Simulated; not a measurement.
# BRh: a single-point run

The task is a single-point run on BRh. The structure is shown as the input types it.

Method: DFT, r2SCAN, all-electron LAPW, scalar-relativistic.

### 1 The system as given

Symmetry: P6_3/mmc, No. 194, hexagonal system. The conventional cell has a = 3.362 Å, b = 3.362 Å, c = 4.125 Å, α = 90.00°, β = 90.00°, γ = 120.00°. Around B (site symmetry -3m) lie 2 B at 2.06 Å and 6 Rh at 2.20 Å. Rh (site symmetry -6m2) has 6 B at 2.20 Å as nearest neighbours.

Coordinates:

```
CELL_PARAMETERS angstrom
3.36211 0.00000 0.00000
-1.68106 2.91167 0.00000
0.00000 0.00000 4.12496
ATOMIC_POSITIONS crystal
B 0.00000 0.00000 0.00000
B 0.00000 0.00000 0.50000
Rh 0.66667 0.33333 0.75000
Rh 0.33333 0.66667 0.25000
```

### 2 The calculation

input.yaml reads:

```yaml
crystal:
  lattice:
    - [3.3621112894, 0.0, 0.0]
    - [-1.6810556447, 2.911673787, 0.0]
    - [0.0, 0.0, 4.124962897]
  atoms:
    - { symbol: B, position: [0.0, 0.0, 0.0] }
    - { symbol: B, position: [0.0, 0.0, 0.5] }
    - { symbol: Rh, position: [0.6666666667, 0.3333333333, 0.75] }
    - { symbol: Rh, position: [0.3333333333, 0.6666666667, 0.25] }
kpoints:
  mp_grid: { grid: [1, 1, 1] }
  band_path:
    path:
      - [0.0, 0.0, 0.0]
      - [0.5, 0.0, 0.0]
      - [0.3333333333, 0.3333333333, 0.0]
      - [0.0, 0.0, 0.0]
      - [0.0, 0.0, 0.5]
      - [0.5, 0.0, 0.5]
      - [0.3333333333, 0.3333333333, 0.5]
      - [0.0, 0.0, 0.5]
      - [0.5, 0.0, 0.5]
    npoints: 14
scf:
  occupations: { method: fermi_dirac, width: 0.05 }
  max_iter: 75
hamiltonian:
  xc: r2scan
  pseudopotentials: { kind: all_electron, lapw: { basis_error: 0.0005 } }
output:
  forces: true
  stress: true
  eigenvalues: true
  populations: true
```

Launch:

```bash
dft run input.yaml --threads 1 --pin off --max-ram 3072MiB --backend cpu --events-out ev --progress --plain --runs-dir out
```

**Question.** How will this run end, and is anything wrong with its input?

This run ends as converged. It gives a pressure of -36 GPa, which is large.

The suspect setting: kpoints.mp_grid.grid is [1, 1, 1]. Band dispersion is ignored when only one k-point is used.

Run again and compare: set kpoints.mp_grid.grid to [12, 12, 9].

Cost: of two timed runs behind this (inputs of 4 atoms), the shorter took 36 s of wall time and the longer 1.7 min, on one thread of Intel Xeon Platinum 8259CL (Skylake/Cascade Lake). The hosts were shared, and the program was a development build.
